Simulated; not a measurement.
**ZrAs: from a trial structure to a relaxed crystal**

All numbers below come from DFT PBE, scalar-relativistic, plane waves, PAW. Cutoff 420 eV, Γ-centred k mesh, Gaussian smearing, no spin polarisation in the final step.

The start puts ZrAs on the sites of a reported LiPd cell (P-6m2, No. 187), with Zr in place of Li, As in place of Pd, at a guessed volume.

```
Zr As
1.0
     3.18456    0.00000    0.00000
    -1.59228    2.75791    0.00000
     0.00000    0.00000    4.77511
Zr As
1 1
Direct
  0.66667 0.33333 0.00000
  0.00000 0.00000 0.50000
```

Steps on the 6×6×4 mesh (2 atoms). 9 of 10 steps are shown, and the free energy counts from the last. Trial steps that were taken back and renewals of the plane-wave basis can be among the rows.

```tsv
step	ΔF (meV/atom)	V (Å³/atom)	P (GPa)
1	528.3	20.97	-6.93
2	417.8	19.95	-2.77
3	323.6	19.44	0.59
4	230.0	19.43	2.43
5	110.7	19.80	2.35
6	18.1	19.97	3.83
7	7.9	20.59	0.93
8	3.9	20.61	0.39
10	0.0	20.71	0.15
```

A final relaxation ran on a 18×18×16 mesh. The relaxed crystal, P-6m2 (No. 187):

```cif
data_structure
_symmetry_space_group_name_H-M 'P-6m2'
_symmetry_Int_Tables_number 187
_cell_length_a 3.6806
_cell_length_b 3.6806
_cell_length_c 3.5436
_cell_angle_alpha 90.000
_cell_angle_beta 90.000
_cell_angle_gamma 120.000
_cell_volume 41.57
loop_
_atom_site_label
_atom_site_type_symbol
_atom_site_symmetry_multiplicity
_atom_site_Wyckoff_symbol
_atom_site_fract_x
_atom_site_fract_y
_atom_site_fract_z
_atom_site_occupancy
Zr1 Zr 1 e 0.66667 0.33333 0.00000 1
As1 As 1 b 0.00000 0.00000 0.50000 1
```

For ZrAs, the volume per atom is 20.79 Å³. The density is 6.64 g/cm³, the energy over the elements is -1.00 eV/atom and the gap on the 18×18×16 mesh is 0 eV (a metal).

The zero of energy is the elements' standard structures at the same level; no fitted shifts are applied.

The final run used a 18×18×16 mesh on its 2-atom cell and 0.10 eV smearing. For metals, differences of a few meV/atom aren't resolved.

Symmetry constrained the relaxation, so the result can be a saddle point.

Cost: 4 runs of about 2 core-minutes in all, on Arm Neoverse V2 (shared hosts).